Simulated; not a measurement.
# Relaxing lanthanum (diamond)

Theory: DFT, revPBE, plane waves (420 eV) with PAW, scalar-relativistic. (PAW data from PBE, frozen cores regenerated.)

k-point mesh 8×8×8, Fermi-Dirac smearing 0.1 eV, no spin polarisation. Cell and atoms relax.

Starting structure:

```yaml
crystal:
  lattice:
    - [0.0, 3.6965376151, 3.6965376151]
    - [3.6965376151, 0.0, 3.6965376151]
    - [3.6965376151, 3.6965376151, 0.0]
  atoms:
    - { symbol: La, position: [0.125, 0.125, 0.125] }
    - { symbol: La, position: [0.875, 0.875, 0.875] }
hamiltonian:
  xc: revpbe
  pseudopotentials:
    kind: paw
    paw:
      La: "pseudopotentials/La.paw"
basis:
  ecutwfc: 420
  fft_grid_basis: typed
kpoints:
  mp_grid: { grid: [8, 8, 8], shift: [0, 0, 0] }
magnetization:
  spin_polarized: false
scf:
  occupations: { method: fermi_dirac, width: 0.1 }
relax:
  max_steps: 60
  f_tol: 0.01
  cell: {}
```

Q: The pressure at the start is -3.6 GPa. By how much does the volume change?

A: From 50.51 to 38.19 Å³ per atom, -24.4 %. The final cell has a = 6.735 Å.

Q: How much energy does the relaxation gain?

A: 214.2 meV per atom.

Path of the relaxation (the plane waves are chosen anew near the end, which can shift the energy a little):

```json
{"step": "0", "E − E(final) (meV/atom)": "214.20", "V (Å³/atom)": "50.511", "P (GPa)": "-3.57", "max force (eV/Å)": "0.000"}
{"step": "1", "E − E(final) (meV/atom)": "62.19", "V (Å³/atom)": "43.558", "P (GPa)": "-3.09", "max force (eV/Å)": "0.000"}
{"step": "2", "E − E(final) (meV/atom)": "2.44", "V (Å³/atom)": "37.202", "P (GPa)": "1.07", "max force (eV/Å)": "0.000"}
{"step": "3", "E − E(final) (meV/atom)": "0.01", "V (Å³/atom)": "38.651", "P (GPa)": "-0.45", "max force (eV/Å)": "0.000"}
{"step": "4", "E − E(final) (meV/atom)": "-0.67", "V (Å³/atom)": "38.192", "P (GPa)": "-0.01", "max force (eV/Å)": "0.000"}
{"step": "5", "E − E(final) (meV/atom)": "0.00", "V (Å³/atom)": "38.192", "P (GPa)": "-0.01", "max force (eV/Å)": "0.000"}
```

Cost: the revPBE relaxation behind this (2 atoms in its input) needed 3.7 s on 2 threads of AMD EPYC 9R45 (Zen 5). The command was `dft run input.yaml --threads 2 --pin off --max-ram 5120MiB --backend cpu --events-out ev --progress --plain --runs-dir out`. The host was shared, so the time is rough. The program was a development build.
